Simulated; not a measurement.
A trial cell of Sn4Ge3, before relaxation:

Space group I-43d (No. 220). a = 8.650 Å, b = 8.650 Å, c = 8.650 Å, α = 90.00°, β = 90.00°, γ = 90.00°
```json
{"atom": "Sn", "site": "16c", "symmetry": ".3.", "x": "0.1670", "y": "0.6670", "z": "0.8330"}
{"atom": "Ge", "site": "12a", "symmetry": "-4..", "x": "0.7500", "y": "0.1250", "z": "0.0000"}
```

Level of theory: DFT PBE, scalar-relativistic, plane waves, PAW. Cutoff 420 eV, Gaussian smearing, Γ-centred meshes. Cell and atoms relax first on a coarse mesh, the cell is then made exact in the group found at 0.06 to 0.08 Å, and last on a converged mesh; the steps can't lower the symmetry of their start. No spin polarisation.

A guess keeps its type if space group and coordination stay and the shape of the cell changes little (axis ratios within about 15 %, angles within 6°); the volume may change.

Question: Does it keep its structure type, or change into something else?

Answer: It keeps its type. The symmetry stays I-43d (No. 220). The volume per atom grows by 6.1 %, from 23.1 to 24.5 Å³. The shortest distance goes from 2.99 Å (Sn–Ge) to 2.97 Å (Sn–Ge). Counting neighbours within 15 % of an atom's shortest distance, the start has Ge 8, Sn 9 and the end Ge 8, Sn 9.

Formation energies are uncorrected and refer to the elements' standard structures at the same level. The references include grey tin.

Question: At what energy does it end?

Answer: +0.17 eV/atom. The separate elements lie lower, so it is unstable against them.

The last run used a 6×6×6 mesh for its 14-atom cell and Gaussian smearing of 0.10 eV. A structure relaxed within its symmetry needn't be a true minimum. Another cell of the same search, in R-3m, lies 30 meV/atom lower, so this cell isn't the stable form at this level.

Run times: 3 of the runs behind this (PBE cell relaxation; inputs of 7 to 14 atoms) needed 26 s to 3.9 min of wall time each, on one thread of AMD EPYC 9R45 (Zen 5). Launch command: `dft run input.yaml --threads 1 --pin off --max-ram 2560MiB --backend cpu --events-out ev --progress --plain --runs-dir out`. The hosts were shared, and the program was a development build.
